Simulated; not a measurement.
# ThSb (rocksalt): equation of state

An exercise on one series of results from a longer session: the logs are not shown, and one member is left open.

Method: DFT HSE06, scalar-relativistic, plane waves, PAW.

## The starting structure

Symmetry: Fm-3m, No. 225, cubic system. Conventional cell: a = 6.340 Å, b = 6.340 Å, c = 6.340 Å, α = 90.00°, β = 90.00°, γ = 90.00°. Th (site symmetry m-3m) has 6 Sb at 3.17 Å as nearest neighbours. Sb (site symmetry m-3m) is surrounded by 6 Th at 3.17 Å.

As a file:

```cif
data_structure
_symmetry_space_group_name_H-M 'P 1'
_symmetry_Int_Tables_number 1
_cell_length_a 4.4833
_cell_length_b 4.4833
_cell_length_c 4.4833
_cell_angle_alpha 60.000
_cell_angle_beta 60.000
_cell_angle_gamma 60.000
_cell_volume 63.72
loop_
_atom_site_label
_atom_site_type_symbol
_atom_site_fract_x
_atom_site_fract_y
_atom_site_fract_z
_atom_site_occupancy
Th1 Th 0.50000 0.50000 0.50000 1
Sb1 Sb 0.00000 0.00000 0.00000 1
```

This cell comes from an earlier session at HSE06: 31.860 Å³/atom at 0.00 GPa, on a 6×6×6 mesh.

Volume factors to run: 0.980, 1.020, 0.960, 1.040.

The first run:

Input file input.yaml:

```yaml
crystal:
  lattice:
    - [0.0, 3.1489046651, 3.1489046651]
    - [3.1489046651, 0.0, 3.1489046651]
    - [3.1489046651, 3.1489046651, 0.0]
  atoms:
    - { symbol: Th, position: [0.5, 0.5, 0.5] }
    - { symbol: Sb, position: [0.0, 0.0, 0.0] }
basis:
  ecutwfc: 420
  ecutrho_ratio: 4
kpoints:
  mp_grid: { grid: [6, 6, 6] }
hamiltonian:
  xc: hse06
scf:
  occupations: { method: gaussian, width: 0.05 }
output:
  forces: true
  stress: true
  eigenvalues: true
```

Command:

```
dft run input.yaml --threads 4 --pin off --max-ram 8192MiB --backend cpu --events-out ev --progress --plain --runs-dir out
```

Steps of the session up to this table: Scaling the volume by 0.980; Volume × 1.020; Scaling the volume by 0.960; At 1.040 of the relaxed volume.

One of the session's tables, all rows but one given; the rest of the session is left out.

It belongs to the step «Energy and pressure against volume». 

```
volume (Å³/atom)  energy (meV/atom)  pressure (GPa)
          30.586              14.87            3.89
          31.223                  ?               ?
          31.860               0.00            0.00
          32.498               3.36           -1.66
          33.135              12.96           -3.14
```

Q: Estimate the row for volume (Å³/atom) = 31.223 from the others.

Worked estimate for «energy (meV/atom)». A straight line through the neighbours (30.586, 14.87) and (31.860, 0.00) gives 14.87 + (0.00 − 14.87) × (31.223 − 30.586) / (31.860 − 30.586) = 7.43; a parabola fitted to 3 rows on both sides gives 3.84.

As computed: energy (meV/atom): 3.57; pressure (GPa): 1.84. In «energy (meV/atom)» the line misses by +3.86 and the parabola by +0.27.

To keep in mind: The program warned that the SCF threshold is loose for the stress of this hybrid run. For a metal under a hybrid functional this mesh is coarse. Warnings in the runs' records: stress scf threshold loose, stress exchange threshold loose, filled band counts differ across k points.

Cost: 5 of the runs behind this (HSE06 single point; inputs of 2 atoms) took 43 s to 4.5 min of wall time each (median 45 s), on 4 threads of Intel Xeon Platinum 8259CL (Skylake/Cascade Lake). The hosts were shared, so the times are rough. The program was a development build.
